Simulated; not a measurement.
# Ba3CaBe2: from a trial structure to a relaxed crystal

Level of theory: DFT PBE, scalar-relativistic, plane waves, PAW. Cutoff 420 eV, Γ-centred k mesh, Gaussian smearing, no spin polarisation in the final step.

The start puts Ba3CaBe2 on the sites of a reported LaAl3Pd2 cell (P6/mmm, No. 191), with Ca in place of La, Be in place of Pd, Ba in place of Al, at a guessed volume.

```yaml
crystal:
  lattice:
    - [6.17511, 0.00000, 0.00000]
    - [-3.08756, 5.34781, 0.00000]
    - [0.00000, 0.00000, 4.73846]
  atoms:
    - { symbol: Ba, position: [0.50000, 0.00000, 0.50000] }
    - { symbol: Ba, position: [0.50000, 0.50000, 0.50000] }
    - { symbol: Ba, position: [0.00000, 0.50000, 0.50000] }
    - { symbol: Ca, position: [0.00000, 0.00000, 0.00000] }
    - { symbol: Be, position: [0.33333, 0.66667, 0.00000] }
    - { symbol: Be, position: [0.66667, 0.33333, 0.00000] }
```

Cell and atoms relax at zero pressure; the relaxation can't lower the symmetry of the start. After a coarse first stage the cell is made exact in the group found at 0.06 Å.

The zero of energy is the elements' standard structures at the same level; no fitted shifts are applied.

Describe the relaxed structure.

It keeps P6/mmm (No. 191), but not the shape of the type it started on. Conventional cell: a = 8.308 Å, c = 4.295 Å. Ba is coordinated by 4 Be at 3.22 Å; Ca has 2 Ca at 4.30 Å, 12 Ba at 4.68 Å and 6 Be at 4.80 Å; Be is coordinated by 6 Ba at 3.22 Å.

```
Ba Ca Be
1.0
     8.30823    0.00000    0.00000
    -4.15411    7.19514    0.00000
     0.00000    0.00000    4.29525
Ba Ca Be
3 1 2
Direct
  0.50000 0.00000 0.50000
  0.50000 0.50000 0.50000
  0.00000 0.50000 0.50000
  0.00000 0.00000 0.00000
  0.33333 0.66667 0.00000
  0.66667 0.33333 0.00000
```

What are its volume, energy, density and gap?

The volume per atom is 42.79 Å³. The density is 3.04 g/cm³, the energy over the elements is 0.54 eV/atom and the gap on the 6×6×10 mesh is 0 eV (a metal).

The final run used a 6×6×10 mesh on its 6-atom cell and 0.10 eV smearing. For metals, differences of a few meV/atom aren't resolved. A structure relaxed within its symmetry needn't be a true minimum. The steps took about 3 core-minutes in all.